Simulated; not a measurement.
**Equation of state of cobalt, simple cubic**

Theory: DFT, r2SCAN, plane waves (500 eV) with PAW, scalar-relativistic. (PAW data from PBE, frozen cores regenerated.)

The cell is scaled uniformly from the relaxed one, with fractional coordinates and shape fixed. Energies are extrapolated to zero smearing, pressures are those at the given smearing. Magnetic state: ferromagnetic.

| V (Å³/atom) | E − E₀ (meV/atom) | P (GPa) | sphere moment (μB) |
| --- | --- | --- | --- |
| 11.088 | 112.4 | 27.04 | 2.01 |
| 11.592 | 45.5 | 15.91 | 2.04 |
| 12.096 | 9.9 | 7.00 | 2.07 |
| 12.600 | -0.2 | -0.19 | 2.08 |
| 13.104 | 9.7 | -5.75 | 2.10 |
| 13.608 | 34.7 | -10.03 | 2.13 |
| 14.112 | 71.4 | -13.42 | 2.15 |

**Question.** Fit a third-order Birch-Murnaghan equation.

**Answer.** V₀ = 12.59 Å³/atom, B₀ = 156 GPa, B₀′ = 5.1.

Timing: 7 timed runs behind this (r2SCAN equation of state) needed 14 to 22 s of wall time each (median 18 s), on one thread of Intel Xeon Platinum 8259CL (Skylake/Cascade Lake). The hosts were shared, and the program was a development build.
